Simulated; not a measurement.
Structures of Sc3Ta: which is lowest?

Plane-wave DFT with scalar-relativistic PAW potentials, cutoff 420 eV, Γ-centred meshes chosen by cell and gap, Gaussian smearing with energies taken to zero width. Every cell was relaxed (cell and atoms) in a run of its own, within the symmetry of its start. Functional: PBE.

Relaxed structures (starts from databases or built by putting these elements on another compound's sites):
A. P6_3/mmc, 8 atoms in the computed cell, a = 6.381 Å, c = 5.019 Å; sites (symmetry × multiplicity) Sc mm2 × 6, Ta -6m2 × 2; start: built
B. Pm-3n, 8 atoms in the computed cell, a = 5.637 Å; sites (symmetry × multiplicity) Sc -4m.2 × 6, Ta m-3. × 2; start: built

Problem. Rank them by energy. Could pressure change the order?

Solution.
```tsv
structure	group	E − E(lowest) (meV/atom)	V (Å³/atom)	gap on mesh (eV)
A	P6_3/mmc	0.0	22.12	0.00
B	Pm-3n	221	22.38	0.00
```

A is lowest, 221 meV/atom under B. The lowest is also the densest of these, so pressure wouldn't bring one of the others in at first order. Other structures may lie lower than all of these, and vibrations aren't counted.

Spin-orbit coupling is left out, which matters for the bands of heavy elements.

Cost: of two timed runs behind this (PBE cell relaxation; inputs of 8 atoms), the shorter needed 89 s of wall time and the longer 95 s, on one thread of Intel Xeon Platinum 8175M (Skylake/Cascade Lake). The hosts were shared, and the program was a development build.
